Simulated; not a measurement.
An input:

```yaml
crystal:
  lattice:
    - [0.0, 2.0204133325, 2.0204133325]
    - [2.0204133325, 0.0, 2.0204133325]
    - [2.0204133325, 2.0204133325, 0.0]
  atoms:
    - { symbol: Mo, position: [0.0, 0.0, 0.0] }
hamiltonian:
  xc: r2scan
  pseudopotentials:
    kind: paw
    paw:
      Mo: "pseudopotentials/Mo.paw"
basis:
  ecutwfc: 500
  fft_grid_basis: typed
kpoints:
  mp_grid: { grid: [15, 15, 15], shift: [0, 0, 0] }
magnetization:
  spin_polarized: false
scf:
  occupations: { method: fermi_dirac, width: 0.1 }
  lower_state_search: "off"
output:
  stress: true
  write_density: true
  write_potential: true
  elf: true
  volumetric_format: npy
```

Output

```
Engine: dft, x86_64-unknown-linux-gnu
Pseudopotentials: kind: paw
Pseudopotential: Mo, paw, valence charge 14, recommended cutoff 500 eV (meta_gga) 
Functional definition: r2SCAN
  parameter k0 = 0.174
  parameter k1 = 0.065
  parameter a1 = 4.9479
  exchange = r2scan_x(k0 = k0, k1 = k1, a1 = a1)
  correlation = r2scan_c
Crystal: 1 atoms, lattice volume = 16.495 Å³
Basis set: ecut = 500 eV, 411 PW (Γ), exchange–correlation on 96×96×96 points (64 copies of the dense FFT grid, shifted against one another)
Bands: 11, of which v1, the nominal top of the filled ones, is band 7 counted from 1 (6 counted from 0)
Symmetry: 48 space group operations
Space group: Fm-3m (ITA 225), of the structure as read, at distance tolerance 2.5e-5 Å
k-points: 120 of 3375
Non-local potential: Mo, projectors of the file, l = 0: 3, l = 1: 2, l = 2: 2, l = 3: 1
PAW form: soft (Blöchl's): semilocal exchange-correlation on the pseudo side does not see the compensation charge
PAW frozen core: Mo, regenerated for the run's functional (the file was generated under x = pbe(κ = 0.804, μ = 0.2195149727645171), c = pbe(β = 0.06672455060314922))
PAW one-centre angular grid: Mo, 590 points (default); XC on 160 Gauss nodes
Initial density: superposition of atomic densities (neutral atoms: chi_scale 0, normalization atom), corrected by the library's trained network
Initial wavefunctions: pseudopotential atomic-orbital guess
Functional: x = r2scan, c = r2scan; τ floored in thin density (d = 2e-4 eV/Å³)
SCF iter   1: F=-4967.112696 eV  HF=-4967.111890 eV  |F-HF|=8.07e-4  |Δ(HF+E_count)|=         —  Δρ=8.16e-3  dr2=4.33e-3  dr2_τ=1.43e-2  ethr=1.77e-3  ⟨swp⟩=5.0  Hψ=8031  notcnv=0
SCF iter   2: F=-4967.114033 eV  HF=-4967.113783 eV  |F-HF|=2.50e-4  |Δ(HF+E_count)|=   1.89e-3  Δρ=3.71e-3  dr2=5.15e-4  dr2_τ=1.38e-4  ethr=3.10e-5  ⟨swp⟩=2.6  Hψ=3110  notcnv=0
SCF iter   3: F=-4967.114064 eV  HF=-4967.114033 eV  |F-HF|=3.06e-5  |Δ(HF+E_count)|=   2.50e-4  Δρ=1.21e-3  dr2=5.71e-5  dr2_τ=1.36e-5  ethr=3.68e-6  ⟨swp⟩=1.5  Hψ=1452  notcnv=0
SCF iter   4: F=-4967.114071 eV  HF=-4967.114071 eV  |F-HF|=1.64e-7  |Δ(HF+E_count)|=   3.82e-5  Δρ=9.27e-5  dr2=5.10e-7  dr2_τ=7.71e-8  ethr=4.08e-7  ⟨swp⟩=2.8  Hψ=2146  notcnv=0
iter 5 did not close the SCF: its close was put off for the readings that it lacked (scf_convergence_deferred on its scf_iter line)
SCF iter   5: F=-4967.114071 eV  HF=-4967.114071 eV  |F-HF|=2.00e-9  |Δ(HF+E_count)|=   2.78e-7  Δρ=1.86e-5  dr2=2.99e-8  dr2_τ=8.27e-9  ethr=3.64e-9  ⟨swp⟩=2.1  Hψ=2174  notcnv=0
SCF iter   6: F=-4967.114072 eV  HF=-4967.114072 eV  |F-HF|=1.02e-10  |Δ(HF+E_count)|=   8.35e-9  Δρ=2.11e-6  dr2=3.35e-10  dr2_τ=1.17e-10  ethr=2.14e-10  ⟨swp⟩=4.9  Hψ=7146  notcnv=0
SCF 1 converged in 6 iterations: F = -4967.114072 eV  dr2 = 3.35e-10
SCF converged after 6 iterations
Free energy (F): -4967.114072 eV
Harris-Foulkes:  -4967.114072 eV  (|F-HF|=1.02e-10)
Internal energy: -4967.073572 eV  (E = F + TS)
E sigma→0 (E₀):  -4967.093822 eV
Entropy (-TS):   -0.040499 eV (-40.499 meV/atom)
Fermi energy:    19.373493 eV
--- Per-component energies (eV) ---
  E_band       = -83.036418
  E_kinetic    = 438.418182
  E_local      = -822.334194  (includes V_loc(G=0)·N_el)
  E_nonlocal   = 142.625164
  E_hartree    = 270.445080
  E_xc         = -177.689998
  E_vxc        = -255.192123  (∫ρ·V_xc dr)
  E_paw        = -3217.159565  (= ΣΔE_a)
  E_vpaw       = -144.445508  (= ΣTr[D̂ρ^β])
  E_aug_tail   = 0.000004  (compensation charges beyond the density's cutoff)
  E_vtau       = 17.001454  (kinetic-family band-sum trace: ∫τ·v_τ [+ j·A + Jᵃ·Aᵃ] dr)
  E_ewald      = -1601.157041
  E_core_change = -0.221204  (= ΣΔE_core)
  E_smearing   = -0.040499  (= −TS)
  E_closure    = 0.000000  (closes the sum)
  Σ components = -4967.114072   (vs F -4967.114072, Δ=0.00e0)
--- Stress (GPa, compression-positive) ---
       -8.906463       0.000000       0.000000
        0.000000      -8.906463       0.000000
        0.000000      -0.000000      -8.906463
  P = ⅓ Tr σ = -8.9065 GPa (-89.065 kbar)
--- Band table (eV; the first three rows and the last of 120) ---
  k-point 0: bands = ["-43.3355", "-15.9405", "-15.9405", "-15.9405", "12.3181", "18.6517", "18.6517", "18.6517", "21.4528", "21.4528", "32.8104"]
  k-point 1: bands = ["-43.3262", "-15.9985", "-15.9477", "-15.9477", "12.5023", "18.5246", "18.7340", "18.7340", "21.3880", "21.3880", "33.1575"]
  k-point 2: bands = ["-43.2998", "-16.1609", "-15.9682", "-15.9682", "13.0190", "18.2228", "18.9347", "18.9347", "21.2639", "21.2639", "34.0479"]
  k-point 119: bands = ["-43.0455", "-16.7984", "-16.7409", "-16.3949", "15.9288", "17.1433", "17.7859", "20.8380", "23.8204", "29.9894", "30.1326"]
```

Command:

```sh
dft run input.yaml --threads 1 --pin off --max-ram 3584MiB --backend cpu --events-out ev --progress --plain --runs-dir out
```

On 1 thread of Intel(R) Xeon(R) Platinum 8259CL CPU @ 2.50GHz (Skylake/Cascade Lake) (shared host) this took about 6.9 s of wall time and 6.7 s of CPU time.
